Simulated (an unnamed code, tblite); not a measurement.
InGaAs$_{2}$: GFN2-xTB, run from Python

These are simulated results from tblite 0.8.0, not measurements. The cell was built from a prototype and was relaxed with r2SCAN in plane waves (unnamed code). It may be hypothetical. All runs are without spin polarisation.

Space group P-4m2 (No. 115), tetragonal; conventional cell a = 4.156 Å, c = 11.821 Å, 25.52 Å³ an atom. Around Ga lie 4 As at 2.48–2.49 Å; around As lie 4 Ga at 2.49 Å; around As lie 2 Ga at 2.48 Å and 2 In at 2.62 Å; around In lie 4 As at 2.61–2.62 Å; around As lie 4 In at 2.61 Å.

tblite solves periodic systems at the zone centre alone, so the script builds a cluster of 2×2×1 conventional cells (32 atoms), which folds in a coarse mesh of k points.

Input script:

```python
import json
from ase import Atoms
from ase.build import make_supercell
from ase.units import Bohr, GPa, Hartree
from tblite.interface import Calculator

atoms = Atoms(['Ga', 'As', 'Ga', 'As', 'In', 'As', 'In', 'As'],
              cell=[[4.1560908, 0.0, 0.0], [0.0, 4.1560908, 0.0], [0.0, 0.0, 11.82123115]],
              scaled_positions=[[0.5, 0.0, 0.884003097], [0.5, 0.5, 0.0], [0.0, 0.5, 0.115996903], [0.0, 0.0, 0.230864024], [0.5, 0.0, 0.365976262], [0.5, 0.5, 0.5], [0.0, 0.5, 0.634023738], [0.0, 0.0, 0.769135976]],
              pbc=True)
cluster = make_supercell(atoms, [[2, 0, 0], [0, 2, 0], [0, 0, 1]])
calc = Calculator('GFN2-xTB', cluster.numbers, cluster.positions / Bohr, lattice=cluster.cell[:] / Bohr, periodic=cluster.pbc)
calc.set('temperature', 0.02 / Hartree)
calc.set('max-iter', 150)
res = calc.singlepoint()
levels = res.get('orbital-energies') * Hartree
nv = round(res.get('orbital-occupations').sum() / 2)
cells = len(cluster) // len(atoms)
out = {'energy_per_cell': res.get('energy') * Hartree / cells, 'homo': levels[nv - 1], 'lumo': levels[nv],
       'stress': (-res.get('virial') * Hartree / cluster.get_volume() / GPa).tolist(), 'charges': res.get('charges')[:len(atoms)].tolist(), 'electrons': 2 * nv / cells}
json.dump(out, open('results.json', 'w'))
for key, value in out.items():
    print(key, value)
```

Command: `python run.py`.

What it printed:

```
------------------------------------------------------------
  cycle        total energy    energy error   density error
------------------------------------------------------------
      1     -55.72878274017  -5.5908792E+01   2.3340322E-01
      2     -56.78323303250  -1.0544503E+00   1.8268027E-01
      3     -57.32133147199  -5.3809844E-01   1.7501931E-01
      4     -57.37921100294  -5.7879531E-02   8.4518830E-02
      5     -57.36082581597   1.8385187E-02   5.6719414E-02
      6     -57.36874814712  -7.9223311E-03   1.0144155E-01
      7     -57.37628410834  -7.5359612E-03   8.1259505E-02
      8     -57.38458934054  -8.3052322E-03   3.9505272E-02
      9     -57.38798136170  -3.3920212E-03   1.5125523E-02
     10     -57.38846614702  -4.8478532E-04   1.1263611E-02
     11     -57.38841413983   5.2007182E-05   9.3008270E-03
     12     -57.38866020433  -2.4606450E-04   5.2824850E-03
     13     -57.38881909358  -1.5888925E-04   2.1633580E-03
     14     -57.38881572199   3.3715968E-06   1.8312956E-03
     15     -57.38882481117  -9.0891860E-06   9.3184975E-04
     16     -57.38882785563  -3.0444605E-06   3.5514390E-04
     17     -57.38882810581  -2.5018030E-07   2.5854822E-04
     18     -57.38882811735  -1.1533956E-08   2.5835580E-04
     19     -57.38882808558   3.1768195E-08   2.2029645E-04
     20     -57.38882814194  -5.6365039E-08   1.4777166E-04
     21     -57.38882816182  -1.9872360E-08   1.1808122E-04
     22     -57.38882819285  -3.1039505E-08   4.8935222E-05
     23     -57.38882820256  -9.7053530E-09   1.8013600E-05
------------------------------------------------------------

energy_per_cell -390.4073894264908
homo -8.592473907492359
lumo -8.367376098027364
stress [[7.9293120544668225, -1.240703119799971e-07, -6.98324003621368e-06], [-1.240703120006057e-07, 7.929305374166177, 7.124503361753991e-06], [-6.98324003636183e-06, 7.124503361710504e-06, 4.37295582165739]]
charges [-0.06833183239844165, 0.018279288029671464, -0.06835044940622048, 0.006255876722404324, 0.06293043370465662, -0.019975729305262174, 0.06295206516755775, 0.006249338766387155]
electrons 32.0
```

The cycle table is in hartree for the whole cluster, and the lines after it are in eV (the energy for one cell). The printed stress is in GPa and positive in compression, and the pressure is its mean diagonal.

GFN2-xTB gives a gap of 0.23 eV. On the same cell, plane-wave PBE (unnamed code, 6×6×2 k points and the special points) gives no gap at the points read and r2SCAN a gap of 0.34 eV; on shared hosts these took about 28 and 54 core-seconds on the 8-atom cell. Semilocal gaps usually lie below measured ones. xTB was fitted to molecules, so gaps, charges and pressures of solids can be far off, and the gap also depends on the size of the cluster.

The same script was run on cells scaled at fixed shape and fractional coordinates:

```json
{"volume (Å³/atom)": "22.46", "energy (meV/atom)": "222.9", "pressure (GPa, positive in compression)": "17.94", "gap (eV)": "2.30"}
{"volume (Å³/atom)": "23.99", "energy (meV/atom)": "85.0", "pressure (GPa, positive in compression)": "11.35", "gap (eV)": "1.51"}
{"volume (Å³/atom)": "25.52", "energy (meV/atom)": "0.0", "pressure (GPa, positive in compression)": "6.74", "gap (eV)": "0.23"}
{"volume (Å³/atom)": "27.06", "energy (meV/atom)": "-88.2", "pressure (GPa, positive in compression)": "8.76", "gap (eV)": "0.00"}
{"volume (Å³/atom)": "28.59", "energy (meV/atom)": "-153.1", "pressure (GPa, positive in compression)": "4.99", "gap (eV)": "0.00"}
```

The minimum lies beyond the largest of these volumes.

xTB was fitted mostly to molecules, and a small cluster samples few k points, so gaps, pressures and kinks along a curve can be far from a solid's.

Spin-orbit coupling is left out, which matters wherever the heavy atoms make up the band edges.
